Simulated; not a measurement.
# CaGe2O5: a short molecular-dynamics run

A trajectory of CaGe2O5, a partly substituted structure with 16 atoms that was not relaxed first: 20 steps of 1.5 fs under a Nosé-Hoover thermostat at 2000 K.

Method: DFT PBE, plane waves, PAW, scalar-relativistic, no spin polarisation.

The cell holds 16 atoms (Ca2Ge4O10): a = 6.634 Å, b = 5.373 Å, c = 5.354 Å, α = 105.98°, β = 76.72°, γ = 76.45°.

As a file:

```cif
data_structure
_symmetry_space_group_name_H-M 'P 1'
_symmetry_Int_Tables_number 1
_cell_length_a 6.6335
_cell_length_b 5.3732
_cell_length_c 5.3535
_cell_angle_alpha 105.981
_cell_angle_beta 76.723
_cell_angle_gamma 76.453
_cell_volume 169.27
loop_
_atom_site_label
_atom_site_type_symbol
_atom_site_fract_x
_atom_site_fract_y
_atom_site_fract_z
_atom_site_occupancy
Ca1 Ca 0.74907 0.82478 0.67436 1
Ca2 Ca 0.25078 0.16777 0.33072 1
Ge1 Ge 0.50153 0.49798 0.99976 1
Ge2 Ge 0.99995 0.49850 0.99552 1
Ge3 Ge 0.25289 0.81439 0.68846 1
Ge4 Ge 0.75045 0.18746 0.30636 1
O1 O 0.25220 0.43929 0.06071 1
O2 O 0.74766 0.55846 0.94218 1
O3 O 0.08758 0.12606 0.76562 1
O4 O 0.41611 0.73048 0.37351 1
O5 O 0.91577 0.86755 0.22880 1
O6 O 0.58698 0.26806 0.62637 1
O7 O 0.60557 0.20668 0.10298 1
O8 O 0.89534 0.39720 0.29562 1
O9 O 0.39668 0.79378 0.89299 1
O10 O 0.09847 0.60527 0.70619 1
```

The structure above is the start of the run; the results belong to its end.

| quantity | value |
| --- | --- |
| length | 20 steps of 1.5 fs |
| temperature, first and last step | 2000 and 1562 K |
| temperature, second half | mean 1503 K, from 1366 to 1755 K |
| potential energy, second half | +61 meV/atom from the start |
| largest change of the conserved energy | 0.58 meV/atom |
| mean square displacement, second half | O 0.098, Ca 0.046, Ge 0.018 Å² |

**Reading.** Against a set 2000 K the second half averages 1503 K with a spread of 111 K (in equilibrium 16 atoms would scatter by about 422 K, over a far longer run); 61 meV/atom has gone into potential energy, and a thermostat that acts over some 100 fs has not made it up in 30 fs. The conserved energy strays from its start by at most 0.58 meV/atom, 0.3 % of the mean kinetic energy, which is good for a step of 1.5 fs. The farthest move is 0.62 Å against a mean nearest distance of 1.7 Å: a large displacement, and the run is too short to tell whether atoms leave their places. A run of 30 fs with 16 atoms shows the motion but fixes no equilibrium value.

Which input would start the first run of this session?

The input that was used; it is not the only one that fits:

Contents of input.yaml:

```yaml
crystal:
  lattice:
    - [-6.633495, -0.011306, -0.023548]
    - [-1.261859, -4.288989, 2.980457]
    - [-1.247357, 4.276651, 2.968904]
  atoms:
    - { symbol: Ca, position: [0.749069, 0.824777, 0.674363] }
    - { symbol: Ca, position: [0.250783, 0.167773, 0.330717] }
    - { symbol: Ge, position: [0.501527, 0.497978, 0.999764] }
    - { symbol: Ge, position: [0.999946, 0.498503, 0.995522] }
    - { symbol: Ge, position: [0.252895, 0.814395, 0.688458] }
    - { symbol: Ge, position: [0.750448, 0.187463, 0.306363] }
    - { symbol: O, position: [0.252196, 0.439291, 0.060715] }
    - { symbol: O, position: [0.747661, 0.558455, 0.942177] }
    - { symbol: O, position: [0.087578, 0.12606, 0.765622] }
    - { symbol: O, position: [0.416105, 0.73048, 0.373514] }
    - { symbol: O, position: [0.915774, 0.867555, 0.228802] }
    - { symbol: O, position: [0.586982, 0.268062, 0.626374] }
    - { symbol: O, position: [0.605568, 0.206682, 0.102978] }
    - { symbol: O, position: [0.895338, 0.397205, 0.295619] }
    - { symbol: O, position: [0.396683, 0.793781, 0.89299] }
    - { symbol: O, position: [0.098469, 0.605267, 0.706189] }
kpoints:
  mp_grid: { grid: [3, 3, 3] }
magnetization:
  spin_polarized: false
scf:
  occupations: { method: fermi_dirac, width: 0.1 }
hamiltonian:
  pseudopotentials: { kind: paw }
  xc: pbe
basis:
  ecutwfc: 420
md:
  timestep: 1.5
  n_steps: 20
  ensemble: nvt_nose_hoover
  temperature: 2000.0
  initial_velocities: maxwell_boltzmann
  seed: 902512
```

Launch:

```bash
> dft run input.yaml --threads 2 --pin off --max-ram 2560MiB --backend cpu --events-out ev --progress --plain --runs-dir out
```

Cost: the run behind this (16 atoms in its input) took 87 s on 2 threads of Intel Xeon Platinum 8559C (Emerald Rapids), with a peak memory of 0.69 GiB. The host was shared with other jobs. The program was a development build.
